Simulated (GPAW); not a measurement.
Crystal: VAs.

```
CELL_PARAMETERS angstrom
3.06811 0.00000 0.00000
0.00000 3.06811 0.00000
0.00000 0.00000 3.06811
ATOMIC_POSITIONS crystal
V 0.00000 0.00000 0.00000
As 0.50000 0.50000 0.50000
```

The cell was built by a generator and needn't be a form met in nature.

Base run:

```yaml
Program: GPAW 26.7.0
Functional: r2SCAN
Potentials_or_basis: GPAW PAW data sets (gpaw-data 1.2.1)
Cutoff: 600 eV
Basis: pw
k_mesh: 7 × 7 × 7
Occupations: fermi-dirac, width 0.05 eV
Spin: collinear spin, ferromagnetic start
Starting_moments: "[2.0, 0.0] μB"
```

Its results: band gap on the k mesh none (metal or under the smearing width); pressure -0.6 GPa; net moment 0.00 μB per cell.

After a change of settings the same cell gave: band gap on the k mesh none (metal or under the smearing width); pressure 14.3 GPa; net moment 2.35 μB per cell; site moments V +2.21; As -0.20 μB. Which change was it?
A. functional from r2SCAN to SCAN; k mesh from 7 × 7 × 7 to 9 × 9 × 9
B. k mesh from 7 × 7 × 7 to 9 × 9 × 9
C. hubbard terms from none to V d U = 2 eV
D. hubbard terms from none to V d U = 1 eV

D.

Caveats: the PAW data sets were made with another functional, which shifts forces and pressure a little; the U is typed as a test and isn't derived for this compound (some runs).

Not every run made on this cell is shown here.

Cost: 11 timed runs behind this (inputs of 2 atoms) took 39 s to 7.7 min of wall time each (median 2.3 min), on one thread of various Arm Neoverse and Intel Xeon processors. Among them: SCAN single point, 6 min; r2SCAN single point, 7.7 min. Each time covers all that its run computed. The hosts were shared with other jobs, which can slow a run.
